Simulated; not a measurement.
These are results of DFT PBE, scalar-relativistic, plane waves, PAW, not measurements. Settings: cutoff 420 eV, Γ-centred meshes spaced at most about 0.3 Å⁻¹, and about 0.25 Å⁻¹ or finer for metals (2π included), Gaussian smearing. Spin is collinear in cells that carry moments; the others ran without spin or lost their moments.

All energies are static (0 K, no zero-point motion).

Two forms of VSbS4 were relaxed alike.

A. (no moments)

```xyz
6
Lattice="-3.5154 3.5154 2.7493 3.5154 -3.5154 2.7493 3.5154 3.5154 -2.7493" Properties=species:S:1:pos:R:3 pbc="T T T"
V     0.0000    0.0000    0.0000
Sb    0.0000    0.0000    2.7493
S     1.9139    1.9139    2.7493
S     1.6015    1.6015    0.0000
S    -1.9139    1.9139    2.7493
S     1.9139   -1.9139    2.7493
```

B. (parallel moments up to 2.0 μB)

```xyz
6
Lattice="3.3194 0.0000 0.0000 0.0000 3.3194 0.0000 0.0000 0.0000 10.6111" Properties=species:S:1:pos:R:3 pbc="T T T"
V     0.0000    0.0000    0.0000
Sb    1.6597    1.6597    5.3056
S     0.0000    0.0000    6.9131
S     0.0000    0.0000    3.6981
S     1.6597    1.6597    1.1221
S     1.6597    1.6597    9.4890
```

Question: Which form is favoured at zero pressure, and by what margin per atom?

Answer: B is lower, by 13 meV/atom. A has space group I4/mmm (No. 139), 22.7 Å³/atom and no gap on its mesh; B has space group P4/mmm (No. 123), 19.5 Å³/atom and no gap. Counting S or Sb atoms around V (for each partner element, those within 1.25 times its shortest distance or 1.15 times the sum of covalent radii, where it is the nearest in units of that sum or under 1.3), A has V 6 and B has V 8. B holds S–S pairs (shortest 2.24 Å); in A the shortest S–S distance is 2.78 Å. Their magnetic states differ too, which can make part of the margin. Even the lower one lies +0.05 eV/atom against the reference forms of the elements (uncorrected), so neither is stable at this level. In A, around V lie 4 S at 2.26 Å and 2 Sb at 2.75 Å; Sb is surrounded by 4 S at 2.71 Å, 2 V at 2.75 Å and 8 S at 3.56 Å; S is surrounded by 1 V at 2.26 Å, 1 Sb at 2.71 Å, 2 S at 2.78 Å, 2 S at 3.20 Å and 2 Sb at 3.56 Å. In B, V has 8 S at 2.60 Å, 4 V at 3.32 Å and 2 S at 3.70 Å; Sb has 8 S at 2.84 Å and 4 Sb at 3.32 Å; S on its first site has 4 Sb at 2.84 Å, 9 S at 3.22–3.48 Å and 1 V at 3.70 Å; 1 more site not described. Both come from invented guesses.

For metals, differences of a few meV/atom aren't resolved. Weakly bound directions are ill-defined at this level, which has no dispersion term (P4/mmm), and this can change margins and order among such cells. These runs have no spin–orbit coupling, which can matter for Sb. No Hubbard U is applied to the 3d shell of V. The magnetic state reached may not be the lowest. Cells relaxed within their symmetry can be saddle points. Some candidate types were left out of the draw beforehand, so a known form may be missing.
